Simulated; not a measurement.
BaSi$_{3}$Pt: settings compared

Launch command:

```bash
dft run input.yaml --threads 1 --pin off --max-ram 2560MiB --backend cpu --events-out ev --progress --plain --runs-dir out
```

input.yaml:

```yaml
crystal:
  lattice:
    - [0.0, 4.435412, 0.0]
    - [4.435412, 0.0, 0.0]
    - [2.217706, 2.217706, -4.973316]
  atoms:
    - { symbol: Ba, position: [0.0, 0.0, 0.0] }
    - { symbol: Pt, position: [0.6479, 0.6479, 0.7042] }
    - { symbol: Si, position: [0.4004, 0.4004, 0.1992] }
    - { symbol: Si, position: [0.7537, 0.2537, 0.4926] }
    - { symbol: Si, position: [0.2537, 0.7537, 0.4926] }
  symmetry: { tolerance: 0.0003 }
kpoints:
  mp_grid: { grid: [5, 5, 5], shift: [0, 0, 0] }
magnetization:
  spin_polarized: false
scf:
  occupations: { method: gaussian, width: 0.0606 }
hamiltonian:
  pseudopotentials: { kind: paw }
  xc: pbe
basis:
  ecutwfc: 420
output:
  forces: true
  stress: true
  eigenvalues: true
  write_density: true
  write_potential: true
  elf: true
  volumetric_format: npy
```

Origin of the cell: a known structure type with other elements, at an estimated volume, so it need not be a known compound.

Output of this run (shortened):

```
SCF iter   1: F=—  HF=-20383.062522 eV  Δρ=2.84e-3  dr2=6.03e-3
SCF iter   2: F=—  HF=-20383.061980 eV  Δρ=1.31e-3  dr2=8.97e-4  defer=7
SCF iter   3: F=—  HF=-20383.062218 eV  Δρ=4.49e-4  dr2=1.39e-4  defer=7
SCF iter   4: F=—  HF=-20383.062247 eV  Δρ=1.10e-4  dr2=1.21e-5  defer=7
SCF iter   5: F=—  HF=-20383.062241 eV  Δρ=3.48e-5  dr2=1.03e-6  defer=7
SCF iter   6: F=—  HF=-20383.062241 eV  Δρ=1.10e-5  dr2=1.08e-7  defer=7
SCF iter   7: F=-20383.062241 eV  HF=-20383.062241 eV  Δρ=3.30e-6  dr2=9.80e-9
SCF 1 converged in 7 iterations: F = -20383.062241 eV  dr2 = 9.80e-9
SCF converged after 7 iterations
Free energy (F): -20383.062241 eV
Harris-Foulkes:  -20383.062241 eV  (|F-HF|=5.82e-10)
Internal energy: -20383.057807 eV  (E = F + TS)
E sigma→0 (E₀):  -20383.060024 eV
Entropy (-TS):   -0.004434 eV (-0.887 meV/atom)
Fermi energy:    11.829411 eV
--- Per-component energies (eV) ---
  E_band       = -276.806612
  E_kinetic    = 931.462534
  E_local      = -3061.582919  (includes V_loc(G=0)·N_el)
  E_nonlocal   = 330.615607
  E_hartree    = 1218.999703
  E_xc         = -599.707702
  E_vxc        = -584.548622  (∫ρ·V_xc dr)
  E_paw        = -16216.768422  (= ΣΔE_a)
  E_vpaw       = -330.753522  (= ΣTr[D̂ρ^β])
  E_aug_tail   = 0.000230  (compensation charges beyond the density's cutoff)
  E_ewald      = -2986.076837
  E_smearing   = -0.004434  (= −TS)
  Σ components = -20383.062241   (vs F -20383.062241, Δ=0.00e0)
--- Forces (eV/Å), atoms counted from 1 ---
  atom   1  Ba    -0.000000     0.000000    -0.066065
  atom   2  Pt    -0.000000     0.000000     0.125382
  atom   3  Si    -0.000000     0.000000    -0.644571
  atom   4  Si     0.000000    -0.000000     0.292670
  atom   5  Si    -0.000000     0.000000     0.292670
  max |Σ_I F_I| component: 8.44e-5 eV/Å
--- Stress (GPa, compression-positive) ---
        1.682339       0.000000       0.000000
        0.000000       1.682339       0.000000
        0.000000      -0.000000       2.402361
  P = ⅓ Tr σ = 1.9223 GPa (19.223 kbar)
```

The same input was run again with these changes:

1. `scf.occupations.width` 0.0606 → 0.001; `kpoints.mp_grid.shift` [0, 0, 0] → [0.5, 0.5, 0.5]
2. `scf.convergence.dr2_threshold` default → 1.0e-09
3. `kpoints.mp_grid.grid` [5, 5, 5] → [3, 3, 3]
4. `kpoints.mp_grid.grid` [5, 5, 5] → [1, 1, 1]; `scf.max_iter` default → 75

| run | end | SCF iterations | P (GPa) | max force component (eV/Å) | moment (μB) | ΔE(σ→0) (meV/atom) |
| --- | --- | --- | --- | --- | --- | --- |
| base | converged | 7 | 1.92 | 0.645 | – | 0 |
| 1 | converged | 6 | 1.96 | 0.784 | – | 2.86 |
| 2 | converged | 8 | 1.92 | 0.645 | – | 0.00 |
| 3 | converged | 6 | 1.33 | 1.132 | – | -67.75 |
| 4 | converged | 8 | 2.29 | 3.235 | – | 662.86 |

Energies are compared only where functional, datasets, charge and starting cell are the same.

Not properties of the system: run 3 (too coarse or loose: `kpoints.mp_grid.grid` = [3, 3, 3]), run 4 (one k-point for a small cell).

Caveats of the base run: no moments, though an odd count or open d shells may carry them; no spin-orbit coupling, though heavy elements are present; the k mesh is coarse if the cell is a metal.

Run 1: the k mesh keeps only part of the crystal's symmetry.

The base run took 6.7 s on 1 thread of Arm Neoverse V1, on a shared host, peak memory 0.34 GiB, from the program's own first density.
